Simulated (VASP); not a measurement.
A run of VASP 6.6.1 is set up as follows.

File INCAR:

```
PREC = Accurate ; ENCUT = 520
EDIFF = 1E-6 ; ISMEAR = 1
SIGMA = 0.2 ; LREAL = False
LASPH = True ; NELM = 100
ALGO = Fast ; ISIF = 2
LWAVE = False ; LCHARG = False
GGA = PS ; NBANDS = 28
```

The input KPOINTS:

```
Automatic mesh
0
Gamma
  6 6 2
```

File POSCAR:

```
TlCl
1.0
    4.4062341692      0.0000000000      0.0000000000
   -2.2031170846      3.8159107256      0.0000000000
    0.0000000000      0.0000000000      7.8827393879
Tl Cl
2 2
Direct
    0.0000000000      0.0000000000      0.0000000000
    0.0000000000      0.0000000000      0.5000000000
    0.3333333333      0.6666666667      0.2500000000
    0.6666666667      0.3333333333      0.7500000000
```

Potentials or basis: VASP PAW PBE potentials, release 64 (Tl_d, Cl).

Command:

```bash
$ cat potpaw_PBE.64/Tl_d/POTCAR potpaw_PBE.64/Cl/POTCAR > POTCAR
$ mpirun -np 1 vasp_std > vasp.out
```

Predict the band gap on the k mesh.

1.98 eV, direct.

Predict the pressure.

-1.0 GPa.

Stress tensor (GPa, compression positive):
```
-0.94  0.00  0.00
 0.00 -0.94  0.00
 0.00  0.00 -1.22
```

Caveat: the PAW data sets were made with another functional, which shifts forces and pressure a little; spin-orbit coupling is left out, which as a rule narrows the gap of such compounds by several tenths of an eV. A hybrid or GW would open this gap; PBEsol tends to underestimate it.

Cost: the PBEsol single point behind this (4 atoms in its input) needed 51 s on one MPI rank of Intel Xeon Platinum 8488C (Sapphire Rapids). The host was shared with other jobs.
